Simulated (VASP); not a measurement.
# Si2Ni in VASP: work function with PBE

Aim: the work function of Si2Ni with PBE.

Everything below comes from runs of VASP 6.6.1. Logs are shortened: lines on timing, memory, paths and dates and some standing lists are left out, and cuts for length are marked.

## 1. The slab as given

The cell holds a slab with vacuum, 6 atoms: a = 3.867 Å, b = 3.867 Å, c = 30.925 Å, α = 90.00°, β = 90.00°, γ = 120.00°.

The cell was built by a generator and needn't be a form met in nature.

## 2. Work function, PBE

File INCAR:

```
  PREC = Accurate
  ENCUT = 520
  EDIFF = 1E-6
  ISMEAR = 1
  SIGMA = 0.1
  LREAL = F
  LASPH = T
  NELM = 100
  ALGO = Fast
  ISIF = 2
  LWAVE = F
  LCHARG = T
  LDIPOL = T
  IDIPOL = 3
  DIPOL = 0.5 0.5 0.500
  GGA = PE
  LVHAR = T
  LVACPOTAV = T
  KPAR = 2
```

File KPOINTS:

```
Automatic mesh
0
Gamma
  10 10 1
```

File POSCAR:

```
Si2Ni
1.0
    3.8668983000      0.0000000000      0.0000000000
   -1.9334491000      3.3488322000      0.0000000000
    0.0000000000      0.0000000000     30.9252887400
Si Ni
4 2
Direct
    0.6666670000      0.3333330000      0.4245910600
    0.0000000000      1.0000000000      0.4748658600
    0.3333340000      0.6666660000      0.5251374000
    0.6666670000      0.3333330000      0.5754089400
    0.3333340000      0.6666660000      0.4497268300
    0.0000000000      1.0000000000      0.5502699100
```

Potentials or basis: VASP PAW PBE potentials, release 64 (Si, Ni).

Command:

```
$ cat potpaw_PBE.64/Si/POTCAR potpaw_PBE.64/Ni/POTCAR > POTCAR
$ mpirun -np 2 vasp_std > vasp.out
```

OUTCAR:

```text
PREC = Accurate
   ENCUT = 520
   EDIFF = 1E-6
   ISMEAR = 1
   LREAL = F
   LASPH = T
   NELM = 100
   ISIF = 2
   GGA = PE

 ion  position               nearest neighbor table
   1  0.667  0.333  0.425-   5 2.36   5 2.36   5 2.36   2 2.72   2 2.72   2 2.72
   2  0.000  0.000  0.475-   6 2.33   5 2.36   5 2.36   5 2.36   3 2.72   3 2.72   3 2.72   1 2.72
                             1 2.72   1 2.72
   3  0.333  0.667  0.525-   5 2.33   6 2.36   6 2.36   6 2.36   4 2.72   2 2.72   2 2.72   4 2.72
                             4 2.72   2 2.72
   4  0.667  0.333  0.575-   6 2.36   6 2.36   6 2.36   3 2.72   3 2.72   3 2.72
   5  0.333  0.667  0.450-   3 2.33   1 2.36   1 2.36   1 2.36   2 2.36   2 2.36   2 2.36
   6  0.000  0.000  0.550-   2 2.33   3 2.36   3 2.36   3 2.36   4 2.36   4 2.36   4 2.36

  LATTYP: Found a hexagonal cell.
 ALAT       =     3.8668983000
 C/A-ratio  =     7.9974404137

  Lattice vectors:

 A1 = (   3.8668983000,   0.0000000000,   0.0000000000)
 A2 = (  -1.9334491000,   3.3488322000,   0.0000000000)
 A3 = (   0.0000000000,   0.0000000000,  30.9252887400)

Analysis of symmetry for initial positions (statically):
=====================================================================
 Subroutine PRICEL returns:
 Original cell was already a primitive cell.

 Routine SETGRP: Setting up the symmetry group for a
 hexagonal supercell.

 Subroutine GETGRP returns: Found 12 space group operations
 (whereof  6 operations were pure point group operations)
 out of a pool of 24 trial point group operations.

The static configuration has the point symmetry C_3v.
 The point group associated with its full space group is D_3d.

Analysis of symmetry for dynamics (positions and initial velocities):
=====================================================================
 Subroutine PRICEL returns:
 Original cell was already a primitive cell.

 Routine SETGRP: Setting up the symmetry group for a
 hexagonal supercell.

 Subroutine GETGRP returns: Found 12 space group operations
 (whereof  6 operations were pure point group operations)
 out of a pool of 24 trial point group operations.

The dynamic configuration has the point symmetry C_3v.
 The point group associated with its full space group is D_3d.

 Subroutine INISYM returns: Found 12 space group operations
 (whereof  6 operations are pure point group operations),
 and found     1 'primitive' translations

----------------------------------------------------------------------------------------

                                     Primitive cell

  volume of cell :     400.4699

  direct lattice vectors                    reciprocal lattice vectors
     3.866898300  0.000000000  0.000000000     0.258605198  0.149305775  0.000000000
    -1.933449100  3.348832200  0.000000000     0.000000000  0.298611558  0.000000000
     0.000000000  0.000000000 30.925288740     0.000000000  0.000000000  0.032335996

  length of vectors
     3.866898300  3.866898308 30.925288740     0.298611558  0.298611558  0.032335996

  position of ions in fractional coordinates (direct lattice)
     0.666667000  0.333333000  0.424591060
     0.000000000  0.000000000  0.474865860
     0.333334000  0.666666000  0.525137400
     0.666667000  0.333333000  0.575408940
     0.333334000  0.666666000  0.449726830
     0.000000000  0.000000000  0.550269910

  ion indices of the primitive-cell ions
   primitive index   ion index
                 1           1
                 2           2
                 3           3
                 4           4
                 5           5
                 6           6

----------------------------------------------------------------------------------------

 KPOINTS: Automatic mesh

Automatic generation of k-mesh.
 Grid dimensions read from file:
 generate k-points for:   10   10    1

 Generating k-lattice:

  Cartesian coordinates                     Fractional coordinates (reciprocal lattice)
     0.025860520  0.014930578  0.000000000     0.100000000  0.000000000  0.000000000
     0.000000000  0.029861156  0.000000000     0.000000000  0.100000000  0.000000000
     0.000000000  0.000000000  0.032335996     0.000000000  0.000000000  1.000000000

  Length of vectors
     0.029861156  0.029861156  0.032335996

  Shift w.r.t. Gamma in fractional coordinates (k-lattice)
     0.000000000  0.000000000  0.000000000

 Subroutine IBZKPT returns following result:
 ===========================================

 Found     14 irreducible k-points:

 Following reciprocal coordinates:
            Coordinates               Weight
  0.000000  0.000000  0.000000      1.000000
  0.100000 -0.000000  0.000000      6.000000
  0.200000 -0.000000  0.000000      6.000000
  0.300000 -0.000000  0.000000      6.000000
  0.400000 -0.000000  0.000000      6.000000
  0.500000 -0.000000  0.000000      3.000000
  0.100000  0.100000  0.000000      6.000000
  0.200000  0.100000  0.000000     12.000000
  0.300000  0.100000  0.000000     12.000000
  0.400000  0.100000  0.000000     12.000000
  0.200000  0.200000  0.000000      6.000000
  0.300000  0.200000  0.000000     12.000000
  0.400000  0.200000  0.000000      6.000000
  0.300000  0.300000  0.000000      6.000000
   k-points           NKPTS =     14   k-points in BZ     NKDIM =     14   number of bands    NBANDS=     22
   number of dos      NEDOS =    301   number of ions     NIONS =      6
   total plane-waves  NPLWV = 216000
   dimension x,y,z NGX =    30 NGY =   30 NGZ =  240
   dimension x,y,z NGXF=    60 NGYF=   60 NGZF=  480
   ions per type =               4   2
   NGX,Y,Z   is equivalent  to a cutoff of  12.90, 12.90, 12.90 a.u.
   NGXF,Y,Z  is equivalent  to a cutoff of  25.80, 25.80, 25.80 a.u.
 SYSTEM =  unknown system
   PREC   = accura    normal or accurate (medium, high low for compatibility)
   ISTART =      0    job   : 0-new  1-cont  2-samecut
   ICHARG =      2    charge: 1-file 2-atom 10-const
   ISPIN  =      1    spin polarized calculation?
   LNONCOLLINEAR =      F non collinear calculations
   LSORBIT =      F    spin-orbit coupling
   LASPH  =      T    aspherical Exc in radial PAW
   ENCUT  =  520.0 eV  38.22 Ry    6.18 a.u.   7.19  7.19 57.50*2*pi/ulx,y,z
   NELM   =    100;   NELMIN=  2; NELMDL= -5     # of ELM steps
   EDIFF  = 0.1E-05   stopping-criterion for ELM
   LREAL  =      F    real-space projection
   EDIFFG = 0.1E-04   stopping-criterion for IOM
   NSW    =      0    number of steps for IOM
   IBRION =     -1    ionic relax: 0-MD 1-quasi-New 2-CG
   NFREE  =      0    steps in history (QN), initial steepest desc. (CG)
   ISIF   =      2    stress and relaxation
   ISYM   =      2    0-nonsym 1-usesym 2-fastsym
   POTIM  = 0.5000    time-step for ionic-motion
   TEBEG  =    0.0;   TEEND  =   0.0 temperature during run
   PSTRESS=    0.0 pullay stress
   NELECT =      36.0000    total number of electrons
   NUPDOWN=      -1.0000    fix difference up-down
   EMIN   =  10.00;   EMAX   =-10.00  energy-range for DOS
   EFERMI =   0.00;   METHOD = LEGACY
   ISMEAR =     1;   SIGMA  =   0.10  broadening in eV -4-tet -1-fermi 0-gaus
   EFERMI_NEDOS =   21; number of points for ismear=-14 and -15
   IALGO  =     68    algorithm
   IMIX   =      4    mixing-type and parameters
     AMIX     =   0.40;   BMIX     =  1.00
     AMIX_MAG =   1.60;   BMIX_MAG =  1.00
  volume/ion in A,a.u.               =      66.74       450.42
  Fermi-wavevector in a.u.,A,eV,Ry     =   0.733363  1.385855  7.317504  0.537821
  Thomas-Fermi vector in A             =   1.826053
   LORBIT       =      0    0 simple, 1 ext, 2 COOP (PROOUT), +10 PAW based schemes
   GGA     = PE    functional components
   LHFCALC =     F    Hartree Fock is set to
   AEXX    =    0.0000 exact exchange contribution
   IVDW    =     0    specifies the selected vdW correction
   LEPSILON=     F    determine dielectric tensor
   LRPA    =     F    only Hartree local field effects (RPA)
 non-spin polarized calculation
 RMM-DIIS sequential band-by-band and
 Methfessel and Paxton  Order N= 1 SIGMA  =   0.10
  energy-cutoff  :      520.00
  volume of cell :      400.47
 maximum number of plane-waves:     10828
 NGX is ok and might be reduce to    30
   NGX = 15   NGY = 15   NGZ =115

 dipolmoment           0.000000      0.000000      0.000000 electrons x Angstroem

 number of electron      36.0000012 magnetization

 dipolmoment           0.000000      0.000000     -0.000035 electrons x Angstroem

 Free energy of the ion-electron system (eV)
  ---------------------------------------------------
  ext. energy  EPLUGINS =         0.00000000
  ---------------------------------------------------
  free energy    TOTEN  =       -32.95470996 eV

  energy without entropy =      -32.95062729  energy(sigma->0) =      -32.95334907

 E-fermi :  -1.6804     XC(G=0):  -2.9428

 val. band max:       -1.7099821124   @ k =   0.1000   0.1000   0.0000
 cond. band min:      -1.6777876419   @ k =   0.3000   0.2000   0.0000
 fundamental gap:      0.0321944706
 Fermi energy:        -1.6803840503

 k-point     1 :       0.0000    0.0000    0.0000
  band No.  band energies     occupation
      1     -14.2429      2.00000
      2     -12.2773      2.00000
      3      -9.0837      2.00000
      4      -6.0562      2.00000
      5      -6.0562      2.00000
      6      -5.8008      2.00000
[... 14 lines left out ...]
     21       0.5853      0.00000
     22       1.1060      0.00000

 k-point     2 :       0.1000   -0.0000    0.0000
  band No.  band energies     occupation
      1     -14.1164      2.00000
      2     -12.1516      2.00000
      3      -9.0220      2.00000
      4      -6.5418      2.00000
      5      -6.0442      2.00000
      6      -5.9350      2.00000
[... 14 lines left out ...]
     21       0.3907      0.00000
     22       0.8552      0.00000

 k-point     3 :       0.2000   -0.0000    0.0000
  band No.  band energies     occupation
      1     -13.7399      2.00000
      2     -11.7805      2.00000
      3      -8.8828      2.00000
      4      -7.3269      2.00000
      5      -6.3022      2.00000
      6      -6.0008      2.00000
[... 14 lines left out ...]
     21       0.6035      0.00000
     22       1.5158      0.00000

 k-point     4 :       0.3000   -0.0000    0.0000
  band No.  band energies     occupation
      1     -13.1246      2.00000
      2     -11.1891      2.00000
      3      -8.9991      2.00000
      4      -8.1020      2.00000
      5      -6.8337      2.00000
      6      -5.9378      2.00000
[... 14 lines left out ...]
     21       0.2976     -0.00000
     22       1.1697      0.00000

 k-point     5 :       0.4000   -0.0000    0.0000
  band No.  band energies     occupation
      1     -12.2995      2.00000
      2     -10.5159      2.00000
      3      -9.8520      2.00000
      4      -8.4724      2.00000
      5      -7.2800      2.00000
      6      -6.0009      2.00000
[... 167 lines left out ...]
 k-point    12 :       0.3000    0.2000    0.0000
  band No.  band energies     occupation
      1     -11.9517      2.00000
      2     -10.2530      2.00000
      3      -9.5762      2.00000
      4      -8.9728      2.00000
      5      -7.1658      2.00000
      6      -6.6299      2.00000
[... 14 lines left out ...]
     21       0.6231      0.00000
     22       1.1306      0.00000

 k-point    13 :       0.4000    0.2000    0.0000
  band No.  band energies     occupation
      1     -11.1875      2.00000
      2     -10.6813      2.00000
      3      -9.4610      2.00000
      4      -9.2140      2.00000
      5      -7.5500      2.00000
      6      -6.4408      2.00000
[... 14 lines left out ...]
     21       0.3781      0.00000
     22       1.2651      0.00000

 k-point    14 :       0.3000    0.3000    0.0000
  band No.  band energies     occupation
      1     -11.1052      2.00000
      2     -10.2700      2.00000
      3      -9.6935      2.00000
      4      -9.3473      2.00000
      5      -7.3372      2.00000
      6      -6.7906      2.00000
[... 14 lines left out ...]
     21       0.9412      0.00000
     22       1.4200      0.00000

------------------------ aborting loop because EDIFF is reached ----------------------------------------

  FORCE on cell =-STRESS in cart. coord.  units (eV):
  Direction    XX          YY          ZZ          XY          YZ          ZX
  --------------------------------------------------------------------------------------
  -------------------------------------------------------------------------------------
  Total       -3.8312173     -3.8312174     -1.6461974     -0.0000001      0.0000000      0.0000000
  in kB      -15.3277168    -15.3277171     -6.5860130     -0.0000002      0.0000000      0.0000000
  external PRESSURE =     -12.4138156 kB  Pullay stress =       0.0000000 kB

 VOLUME and BASIS-vectors are now :
 -----------------------------------------------------------------------------
  energy-cutoff  :      520.00
  volume of cell :      400.47
      direct lattice vectors                 reciprocal lattice vectors
     3.866898300  0.000000000  0.000000000     0.258605198  0.149305775  0.000000000
    -1.933449100  3.348832200  0.000000000     0.000000000  0.298611558  0.000000000
     0.000000000  0.000000000 30.925288740     0.000000000  0.000000000  0.032335996

 POSITION                                       TOTAL-FORCE (eV/Angst)
 -----------------------------------------------------------------------------------
      1.93345      1.11628     13.13060         0.000000      0.000000      0.545368
      0.00000      0.00000     14.68536         0.000000     -0.000000     -0.505669
      0.00000      2.23255     16.24003        -0.000000      0.000000      0.505669
      1.93345      1.11628     17.79469        -0.000000     -0.000000     -0.545368
      0.00000      2.23255     13.90793         0.000000      0.000000     -0.035241
      0.00000      0.00000     17.01726        -0.000000     -0.000000      0.035241
 -----------------------------------------------------------------------------------
    total drift:                               -0.000255      0.000147      0.011496

  FREE ENERGIE OF THE ION-ELECTRON SYSTEM (eV)
  ---------------------------------------------------
  free  energy   TOTEN  =       -32.9547099577 eV

  energy  without entropy=      -32.9506272851  energy(sigma->0) =      -32.95334907

 vacuum level on the upper side and lower side of the slab         2.895         2.896
```

It took 3.3 min on 2 MPI ranks of Intel Xeon 6975P-C (Granite Rapids), shared host; peak memory 0.52 GiB.

What came out:

```
Free energy                     : -32.9547 eV
Largest force                   : 0.545 eV/Å
Band gap on the k mesh          : none (metal or under the smearing width)
Work function of the upper face : 4.58 eV
Work function of the lower face : 4.58 eV
```

Forces on the atoms (eV/Å):
```
Si   0.000  0.000  0.545
Si   0.000  0.000 -0.506
Si   0.000  0.000  0.506
Si   0.000  0.000 -0.545
Ni   0.000  0.000 -0.035
Ni   0.000  0.000  0.035
```

Levels at points of the mesh, in eV from the Fermi level:
| k point | band 15 | band 16 | band 17 | band 18 | band 19 | band 20 | band 21 | band 22 |
| --- | --- | --- | --- | --- | --- | --- | --- | --- |
| (0.00, 0.00, 0.00) | 0.08 | 0.08 | 1.05 | 1.29 | 1.80 | 1.80 | 2.27 | 2.79 |
| (0.50, 0.00, 0.00) | -2.37 | -1.88 | -1.50 | -1.43 | -0.13 | 0.72 | 1.26 | 2.48 |
